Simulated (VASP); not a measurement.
# NaI: relaxed cell and band gap, by functional

NaI, Fm-3m (no. 225), 2 atoms in the cell.

| Functional | Volume (Å³/atom) | Change from the starting volume (fraction) | Gap, path and mesh (eV) |
|---|---|---|---|
| TM (libxc) | 31.99 | -0.056 | 4.09 |
| revM06-L (libxc) | 35.99 | 0.062 | 5.26 |
| mBEEF (libxc) | 33.43 | -0.014 | 4.87 |
| r2SCAN (libxc) | 33.47 | -0.013 | 4.48 |

## Input of the first row

INCAR.step1:
```
PREC = Accurate
ENCUT = 600
EDIFF = 1E-5
ISMEAR = 0
SIGMA = 0.02
LREAL = False
LASPH = True
GGA_COMPAT = False
ALGO = Normal
NELM = 150
ISIF = 2
LWAVE = True
LCHARG = False
GGA = PE
KPAR = 2
```

INCAR.step2:
```
PREC = Accurate
ENCUT = 600
EDIFF = 1E-7
ISMEAR = 0
SIGMA = 0.02
LREAL = False
LASPH = True
GGA_COMPAT = False
ALGO = Normal
NELM = 150
ISIF = 3
LWAVE = False
LCHARG = False
METAGGA = LIBXC
LIBXC1 = MGGA_X_TM
LIBXC2 = MGGA_C_TM
LMIXTAU = True
IBRION = 2
EDIFFG = -0.005
NSW = 60
ISTART = 1
KPAR = 2
```

INCAR.step3, as INCAR.step2 but for:
```
- NSW = 60
- ISTART = 1
+ NSW = 40
```

INCAR.step4, as INCAR.step3 but for:
```
- ISIF = 3
- IBRION = 2
- EDIFFG = -0.005
- NSW = 40
+ ISIF = 2
+ NBANDS = 14
```

KPOINTS:
```
k-points
0
Gamma
  6 6 6
```

KPOINTS_OPT:
```
path GXWKGLUWLK,UX
8
line-mode
reciprocal
 0.0000000000  0.0000000000  0.0000000000  G
 0.5000000000  0.0000000000  0.5000000000  X

 0.5000000000  0.0000000000  0.5000000000  X
 0.5000000000  0.2500000000  0.7500000000  W

 0.5000000000  0.2500000000  0.7500000000  W
 0.3750000000  0.3750000000  0.7500000000  K

 0.3750000000  0.3750000000  0.7500000000  K
 0.0000000000  0.0000000000  0.0000000000  G

 0.0000000000  0.0000000000  0.0000000000  G
 0.5000000000  0.5000000000  0.5000000000  L

 0.5000000000  0.5000000000  0.5000000000  L
 0.6250000000  0.2500000000  0.6250000000  U

 0.6250000000  0.2500000000  0.6250000000  U
 0.5000000000  0.2500000000  0.7500000000  W

 0.5000000000  0.2500000000  0.7500000000  W
 0.5000000000  0.5000000000  0.5000000000  L

 0.5000000000  0.5000000000  0.5000000000  L
 0.3750000000  0.3750000000  0.7500000000  K

 0.6250000000  0.2500000000  0.6250000000  U
 0.5000000000  0.0000000000  0.5000000000  X
```

POSCAR.step1:
```
NaI
1.0
    0.0000000000      3.2364000000      3.2364000000
    3.2364000000      0.0000000000      3.2364000000
    3.2364000000      3.2364000000      0.0000000000
I Na
1 1
Direct
    0.5000000000      0.5000000000      0.5000000000
    0.0000000000      0.0000000000      0.0000000000
```

Commands (each step's output is kept before the next begins):
```
cat potpaw_PBE.64/I/POTCAR potpaw_PBE.64/Na_pv/POTCAR > POTCAR
cp INCAR.step1 INCAR
cp POSCAR.step1 POSCAR
mpirun -np 2 vasp_std > vasp.out
cp INCAR.step2 INCAR
mpirun -np 2 vasp_std > vasp.out
cp CONTCAR POSCAR
rm WAVECAR CHG
cp INCAR.step3 INCAR
mpirun -np 2 vasp_std > vasp.out
cp CONTCAR POSCAR
rm WAVECAR CHG
cp INCAR.step4 INCAR
mpirun -np 2 vasp_std > vasp.out
```

Changes of the last row against the first:
```
(steps 2 and 3 and 4)
- LIBXC1 = MGGA_X_TM
- LIBXC2 = MGGA_C_TM
+ LIBXC1 = MGGA_X_R2SCAN
+ LIBXC2 = MGGA_C_R2SCAN
```

VASP 6.6.1 took 309 s on 2 cores (Intel Xeon 6975P-C (Granite Rapids)), a shared host.
